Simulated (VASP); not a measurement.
# LaO2 (P1) in VASP: single point with r2SCAN

Aim: the single point of LaO2 with r2SCAN.

All numbers are computed with VASP 6.6.1; they aren't measurements. Logs are shortened: lines on timing, memory, paths and dates and some standing lists are left out, and cuts for length are marked.

### Step 1. The crystal as given

The typed cell holds 3 atoms: a = 4.155 Å, b = 4.069 Å, c = 4.062 Å, α = 57.94°, β = 58.58°, γ = 60.58°.

The cell was built by a generator and needn't be a form met in nature.

### Step 2. Single point, r2SCAN

Input file POSCAR:

```
LaO2
1.0
   -0.0132385500      2.9806167200      2.8943634800
    2.9185538800      0.0457971100      2.8353278300
    2.8701389700      2.8731651500      0.0942120200
La O
1 2
Direct
    0.0136670000      0.0289260000      0.0271620000
    0.3102640000      0.1608410000      0.3014950000
    0.7887100000      0.8406460000      0.7575910000
```

Input file INCAR.step1:

```
ALGO     = Normal         # electronic algorithm
EDIFF    = 1E-4           # SCF threshold, eV
ENCUT    = 520            # plane-wave cutoff, eV
GGA      = PE             # functional
ISMEAR   = -5             # smearing method
LASPH    = True           # aspherical terms in the spheres
LCHARG   = False          # write CHGCAR
LMAXMIX  = 6              # l up to which the mixer works
LREAL    = False          # projectors in reciprocal space
LWAVE    = True           # write WAVECAR
NBANDS   = 18             # bands
NELM     = 100            # most SCF steps
PREC     = Accurate       # precision mode
SIGMA    = 0.1            # smearing width, eV
```

Input file INCAR.step2:

```
ALGO     = Normal         # electronic algorithm
EDIFF    = 1E-7           # SCF threshold, eV
ENCUT    = 520            # plane-wave cutoff, eV
ISIF     = 2              # what is computed and relaxed
ISMEAR   = -1             # smearing method
ISTART   = 1            
LASPH    = True           # aspherical terms in the spheres
LCHARG   = False          # write CHGCAR
LMAXMIX  = 6              # l up to which the mixer works
LMIXTAU  = True         
LORBIT   = 11             # projections on sites
LREAL    = False          # projectors in reciprocal space
LWAVE    = False          # write WAVECAR
METAGGA  = R2SCAN         # meta-GGA
NBANDS   = 18             # bands
NELM     = 100            # most SCF steps
PREC     = Accurate       # precision mode
SIGMA    = 0.1            # smearing width, eV
```

Input file KPOINTS:

```
Automatic mesh
0
Gamma
  5 6 6
  0 0.5 0.5
```

Potentials or basis: VASP PAW PBE potentials, release 64 (La, O).

The run is started by

```bash
> cat potpaw_PBE.64/La/POTCAR potpaw_PBE.64/O/POTCAR > POTCAR
> cp INCAR.step1 INCAR
> mpirun -np 1 vasp_std > vasp.out
> cp INCAR.step2 INCAR
> mpirun -np 1 vasp_std > vasp.out
```

OUTCAR:

```text
EDIFF = 1E-7
   ENCUT = 520
   ISIF = 2
   ISMEAR = -1
   ISTART = 1
   LASPH = True
   LORBIT = 11
   LREAL = False
   METAGGA = R2SCAN
   NELM = 100
   PREC = Accurate

 ion  position               nearest neighbor table
   1  0.014  0.029  0.027-   3 2.31   3 2.38   2 2.38   2 2.40   2 2.40   3 2.64   3 2.68
   2  0.310  0.161  0.301-   1 2.38   1 2.40   1 2.40
   3  0.789  0.841  0.758-   1 2.31   1 2.38   1 2.64   1 2.68

  LATTYP: Found a triclinic cell.
 ALAT       =     3.9382826106
 B/A-ratio  =     1.0534393216
 C/A-ratio  =     1.0314705408
 COS(alpha) =     0.0013725410
 COS(beta)  =     0.4829481629
 COS(gamma) =     0.5066390759

  Lattice vectors:

 A1 = (  -0.0484149100,   2.8273680400,  -2.7411158100)
 A2 = (  -2.9317924300,   2.9348196100,   0.0590356500)
 A3 = (   2.8701389700,   2.8731651500,   0.0942120200)

Analysis of symmetry for initial positions (statically):
=====================================================================
 Subroutine PRICEL returns:
 Original cell was already a primitive cell.

 Routine SETGRP: Setting up the symmetry group for a
 triclinic supercell.

 Subroutine GETGRP returns: Found  1 space group operations
 (whereof  1 operations were pure point group operations)
 out of a pool of  2 trial point group operations.

The static configuration has the point symmetry C_1 .

Analysis of symmetry for dynamics (positions and initial velocities):
=====================================================================
 Subroutine PRICEL returns:
 Original cell was already a primitive cell.

 Routine SETGRP: Setting up the symmetry group for a
 triclinic supercell.

 Subroutine GETGRP returns: Found  1 space group operations
 (whereof  1 operations were pure point group operations)
 out of a pool of  2 trial point group operations.

The dynamic configuration has the point symmetry C_1 .

 Subroutine INISYM returns: Found  1 space group operations
 (whereof  1 operations are pure point group operations),
 and found     1 'primitive' translations

----------------------------------------------------------------------------------------

                                     Primitive cell

  volume of cell :      47.4340

  direct lattice vectors                    reciprocal lattice vectors
    -0.013238550  2.980616720  2.894363480    -0.171649915  0.165763248  0.174010935
     2.918553880  0.045797110  2.835327830     0.169396763 -0.175158411  0.181153010
     2.870138970  2.873165150  0.094212020     0.175369217  0.178877654 -0.183406160

  length of vectors
     4.154707119  4.069292080  4.062222494     0.295331937  0.303631594  0.310466418

  position of ions in fractional coordinates (direct lattice)
     0.013667000  0.028926000  0.027162000
     0.310264000  0.160841000  0.301495000
     0.788710000  0.840646000  0.757591000

  ion indices of the primitive-cell ions
   primitive index   ion index
                 1           1
                 2           2
                 3           3

----------------------------------------------------------------------------------------

 KPOINTS: Automatic mesh

Automatic generation of k-mesh.
 Grid dimensions read from file:
 generate k-points for:    5    6    6

 Generating k-lattice:

  Cartesian coordinates                     Fractional coordinates (reciprocal lattice)
    -0.034329983  0.033152650  0.034802187     0.200000000  0.000000000  0.000000000
     0.028232794 -0.029193068  0.030192168    -0.000000000  0.166666667 -0.000000000
     0.029228203  0.029812942 -0.030567693    -0.000000000 -0.000000000  0.166666667

  Length of vectors
     0.059066387  0.050605266  0.051744403

  Shift w.r.t. Gamma in fractional coordinates (k-lattice)
     0.000000000  0.500000000  0.500000000

 Subroutine IBZKPT returns following result:
 ===========================================

 Found     90 irreducible k-points:

 Following reciprocal coordinates:
            Coordinates               Weight
 -0.000000  0.083333  0.083333      2.000000
  0.200000  0.083333  0.083333      2.000000
  0.400000  0.083333  0.083333      2.000000
 -0.400000  0.083333  0.083333      2.000000
 -0.200000  0.083333  0.083333      2.000000
  0.000000  0.250000  0.083333      2.000000
[... 16 lines left out ...]
  0.400000 -0.250000  0.083333      2.000000
 -0.400000 -0.250000  0.083333      2.000000
 [... further k-points ...]
   k-points           NKPTS =     90   k-points in BZ     NKDIM =     90   number of bands    NBANDS=     18
   number of dos      NEDOS =    301   number of ions     NIONS =      3
   total plane-waves  NPLWV =  28800
   dimension x,y,z NGX =    32 NGY =   30 NGZ =   30
   dimension x,y,z NGXF=    64 NGYF=   60 NGZF=   60
   ions per type =               1   2
   NGX,Y,Z   is equivalent  to a cutoff of  12.80, 12.26, 12.28 a.u.
   NGXF,Y,Z  is equivalent  to a cutoff of  25.61, 24.51, 24.55 a.u.
 SYSTEM =  unknown system
   PREC   = accura    normal or accurate (medium, high low for compatibility)
   ISTART =      1    job   : 0-new  1-cont  2-samecut
   ICHARG =      0    charge: 1-file 2-atom 10-const
   ISPIN  =      1    spin polarized calculation?
   LNONCOLLINEAR =      F non collinear calculations
   LSORBIT =      F    spin-orbit coupling
   LASPH  =      T    aspherical Exc in radial PAW
   ENCUT  =  520.0 eV  38.22 Ry    6.18 a.u.   7.73  7.57  7.55*2*pi/ulx,y,z
   NELM   =    100;   NELMIN=  2; NELMDL=  0     # of ELM steps
   EDIFF  = 0.1E-06   stopping-criterion for ELM
   LREAL  =      F    real-space projection
   EDIFFG = 0.1E-05   stopping-criterion for IOM
   NSW    =      0    number of steps for IOM
   IBRION =     -1    ionic relax: 0-MD 1-quasi-New 2-CG
   NFREE  =      0    steps in history (QN), initial steepest desc. (CG)
   ISIF   =      2    stress and relaxation
   ISYM   =      2    0-nonsym 1-usesym 2-fastsym
   POTIM  = 0.5000    time-step for ionic-motion
   TEBEG  =    0.0;   TEEND  =   0.0 temperature during run
   PSTRESS=    0.0 pullay stress
   NELECT =      23.0000    total number of electrons
   NUPDOWN=      -1.0000    fix difference up-down
   EMIN   =  10.00;   EMAX   =-10.00  energy-range for DOS
   EFERMI =   0.00;   METHOD = LEGACY
   ISMEAR =    -1;   SIGMA  =   0.10  broadening in eV -4-tet -1-fermi 0-gaus
   EFERMI_NEDOS =   21; number of points for ismear=-14 and -15
   IALGO  =     38    algorithm
   IMIX   =      4    mixing-type and parameters
     AMIX     =   0.40;   BMIX     =  1.00
     AMIX_MAG =   1.60;   BMIX_MAG =  1.00
  volume/ion in A,a.u.               =      15.81       106.70
  Fermi-wavevector in a.u.,A,eV,Ry     =   1.286137  2.430447 22.506070  1.654149
  Thomas-Fermi vector in A             =   2.418230
   LORBIT       =     11    0 simple, 1 ext, 2 COOP (PROOUT), +10 PAW based schemes
   METAGGA = R2SCAN    functional components
   LHFCALC =     F    Hartree Fock is set to
   AEXX    =    0.0000 exact exchange contribution
   IVDW    =     0    specifies the selected vdW correction
   LEPSILON=     F    determine dielectric tensor
   LRPA    =     F    only Hartree local field effects (RPA)
 non-spin polarized calculation
  energy-cutoff  :      520.00
  volume of cell :       47.43
 maximum number of plane-waves:      1295
   NGX = 15   NGY = 15   NGZ = 15

 number of electron      22.9999998 magnetization

 Free energy of the ion-electron system (eV)
  ---------------------------------------------------
  ext. energy  EPLUGINS =         0.00000000
  ---------------------------------------------------
  free energy    TOTEN  =       -49.76591077 eV

  energy without entropy =      -49.64514612  energy(sigma->0) =      -49.70552844

 E-fermi :   4.5642     XC(G=0): -10.8260

 val. band max:        4.5628242829   @ k =   0.2000   0.4167   0.4167
 cond. band min:       4.5672104911   @ k =   0.0000  -0.2500   0.0833
 fundamental gap:      0.0043862081
 Fermi energy:         4.5642303592

 k-point     1 :      -0.0000    0.0833    0.0833
  band No.  band energies     occupation
      1     -25.8831      2.00000
      2     -12.8613      2.00000
      3     -11.8960      2.00000
      4      -8.9972      2.00000
      5      -8.7750      2.00000
      6      -8.7160      2.00000
[... 10 lines left out ...]
     17      11.0561      0.00000
     18      11.1049      0.00000

 k-point     2 :       0.2000    0.0833    0.0833
  band No.  band energies     occupation
      1     -25.8577      2.00000
      2     -13.0797      2.00000
      3     -12.0364      2.00000
      4      -8.9796      2.00000
      5      -8.7963      2.00000
      6      -8.4074      2.00000
[... 10 lines left out ...]
     17      11.0392      0.00000
     18      11.1379      0.00000

 k-point     3 :       0.4000    0.0833    0.0833
  band No.  band energies     occupation
      1     -25.7676      2.00000
      2     -13.5495      2.00000
      3     -12.4903      2.00000
      4      -9.0434      2.00000
      5      -8.9081      2.00000
      6      -7.5993      2.00000
[... 10 lines left out ...]
     17      11.0559      0.00000
     18      11.1288      0.00000

 k-point     4 :      -0.4000    0.0833    0.0833
  band No.  band energies     occupation
      1     -25.7373      2.00000
      2     -13.6594      2.00000
      3     -12.6140      2.00000
      4      -9.0713      2.00000
      5      -8.9316      2.00000
      6      -7.4567      2.00000
[... 10 lines left out ...]
     17      11.0684      0.00000
     18      11.1396      0.00000

 k-point     5 :      -0.2000    0.0833    0.0833
  band No.  band energies     occupation
      1     -25.8102      2.00000
      2     -13.2709      2.00000
      3     -12.2683      2.00000
      4      -9.0654      2.00000
      5      -8.8277      2.00000
      6      -8.1389      2.00000
[... 10 lines left out ...]
     17      11.0906      0.00000
     18      11.1662      0.00000

 k-point     6 :       0.0000    0.2500    0.0833
  band No.  band energies     occupation
      1     -25.8351      2.00000
      2     -12.9817      2.00000
      3     -12.1187      2.00000
      4      -9.0942      2.00000
      5      -8.8141      2.00000
      6      -8.6002      2.00000
[... 307 lines left out ...]
 k-point    21 :       0.0000   -0.2500    0.0833
  band No.  band energies     occupation
      1     -25.8062      2.00000
      2     -13.0130      2.00000
      3     -12.2316      2.00000
      4      -9.0843      2.00000
      5      -8.9457      2.00000
      6      -8.5639      2.00000
[... 10 lines left out ...]
     17      11.1014      0.00000
     18      11.1387      0.00000

 k-point    22 :       0.2000   -0.2500    0.0833
  band No.  band energies     occupation
      1     -25.7667      2.00000
      2     -13.1819      2.00000
      3     -12.5013      2.00000
      4      -9.1890      2.00000
      5      -8.6643      2.00000
      6      -8.4664      2.00000
[... 10 lines left out ...]
     17      11.0382      0.00000
     18      11.1599      0.00000

 k-point    23 :       0.4000   -0.2500    0.0833
  band No.  band energies     occupation
      1     -25.7002      2.00000
      2     -13.5729      2.00000
      3     -12.7973      2.00000
      4      -9.3417      2.00000
      5      -8.8187      2.00000
      6      -7.5673      2.00000
[... 10 lines left out ...]
     17      11.0245      0.00000
     18      11.1800      0.00000

 k-point    24 :      -0.4000   -0.2500    0.0833
  band No.  band energies     occupation
      1     -25.6993      2.00000
      2     -13.6923      2.00000
      3     -12.6836      2.00000
      4      -9.3091      2.00000
      5      -9.0200      2.00000
      6      -7.2921      2.00000
[... 10 lines left out ...]
     17      11.0784      0.00000
     18      11.1626      0.00000

 [... further k-points ...]

------------------------ aborting loop because EDIFF is reached ----------------------------------------

  FORCE on cell =-STRESS in cart. coord.  units (eV):
  Direction    XX          YY          ZZ          XY          YZ          ZX
  --------------------------------------------------------------------------------------
  -------------------------------------------------------------------------------------
  Total        0.7865135      1.0548828      1.0745159      1.8354327      0.5339053     -0.9853637
  in kB       26.5660236     35.6307195     36.2938669     61.9953125     18.0336921    -33.2825752
  external PRESSURE =      32.8302033 kB  Pullay stress =       0.0000000 kB

 VOLUME and BASIS-vectors are now :
 -----------------------------------------------------------------------------
  energy-cutoff  :      520.00
  volume of cell :       47.43
      direct lattice vectors                 reciprocal lattice vectors
    -0.013238550  2.980616720  2.894363480    -0.171649915  0.165763248  0.174010935
     2.918553880  0.045797110  2.835327830     0.169396763 -0.175158411  0.181153010
     2.870138970  2.873165150  0.094212020     0.175369217  0.178877654 -0.183406160

 POSITION                                       TOTAL-FORCE (eV/Angst)
 -----------------------------------------------------------------------------------
      0.16220      0.12010      0.12413        -0.092686      0.439561      0.388664
      1.33065      1.79839      1.38246         0.757511     -0.283221      0.925978
      4.61742      4.56603      4.73769        -0.664825     -0.156341     -1.314641
 -----------------------------------------------------------------------------------
    total drift:                                0.001056     -0.000024     -0.003276

  FREE ENERGIE OF THE ION-ELECTRON SYSTEM (eV)
  ---------------------------------------------------
  free  energy   TOTEN  =       -49.7659107652 eV

  energy  without entropy=      -49.6451461165  energy(sigma->0) =      -49.70552844

 total charge

# of ion       s       p       d       f       tot
--------------------------------------------------
    1        1.995   5.715   0.608   0.254   8.573
    2        1.589   3.374   0.000   0.000   4.963
    3        1.589   3.374   0.000   0.000   4.963
--------------------------------------------------
tot          5.174  12.463   0.608   0.254  18.499
```

Wall time 5 min (1 thread of AMD EPYC 7R13 (Zen 3), shared host); peak memory 0.21 GiB.

Results:

* Free energy: -49.7659 eV
* Pressure: 3.3 GPa
* Largest force: 1.481 eV/Å
* Band gap on the k mesh: none (metal or under the smearing width)
* Valence electrons inside the program's atomic spheres: La 8.57; O 4.96

Forces in eV/Å, atoms in the order of the input:
```
La  -0.093  0.440  0.389
O    0.758 -0.283  0.926
O   -0.665 -0.156 -1.315
```

Caveat: the k mesh is coarse (spacing up to 0.37 Å⁻¹), so the values aren't converged; the PAW data sets were made with another functional, which shifts forces and pressure a little; an odd number of electrons without spin polarisation forces a metal; a magnetic or distorted state may lie lower; tetrahedron occupations give inexact forces and stress in metals.
